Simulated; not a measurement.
**La, omega (AlB2-type): geometry optimisation**

Method: DFT, PBE, plane waves (420 eV) with PAW, scalar-relativistic.

k-point mesh 6×6×9, Fermi-Dirac smearing 0.1 eV, no spin polarisation. Cell and atoms relax.

Starting structure:

```cif
data_structure
_symmetry_space_group_name_H-M 'P 1'
_symmetry_Int_Tables_number 1
_cell_length_a 5.9575
_cell_length_b 5.9575
_cell_length_c 3.6519
_cell_angle_alpha 90.000
_cell_angle_beta 90.000
_cell_angle_gamma 120.000
_cell_volume 112.25
loop_
_atom_site_label
_atom_site_type_symbol
_atom_site_fract_x
_atom_site_fract_y
_atom_site_fract_z
_atom_site_occupancy
La1 La 0.00000 0.00000 0.00000 1
La2 La 0.33333 0.66667 0.50000 1
La3 La 0.66667 0.33333 0.50000 1
```

Task: The pressure at the start is -0.1 GPa. By how much does the volume change?

Result: From 37.42 to 37.27 Å³ per atom, -0.4 %. The final cell has a = 5.955 Å, c = 3.640 Å (c/a = 0.611).

Task: How much energy does the relaxation gain?

Result: 0.1 meV per atom.

Path of the relaxation (the plane waves are chosen anew near the end, which can shift the energy a little):

```tsv
step	E − E(final) (meV/atom)	V (Å³/atom)	P (GPa)	max force (eV/Å)
0	0.06	37.416	-0.09	0.000
1	0.01	37.315	-0.03	0.000
2	0.00	37.265	0.00	0.000
3	0.00	37.265	0.00	0.000
```

Cost: the PBE relaxation behind this (3 atoms in its input) took 33 s on one thread of Intel Xeon Platinum 8259CL (Skylake/Cascade Lake). Command: `dft run input.yaml --threads 1 --pin off --max-ram 3584MiB --backend cpu --events-out ev --progress --plain --runs-dir out`. The host was shared with other jobs. The program was a development build.
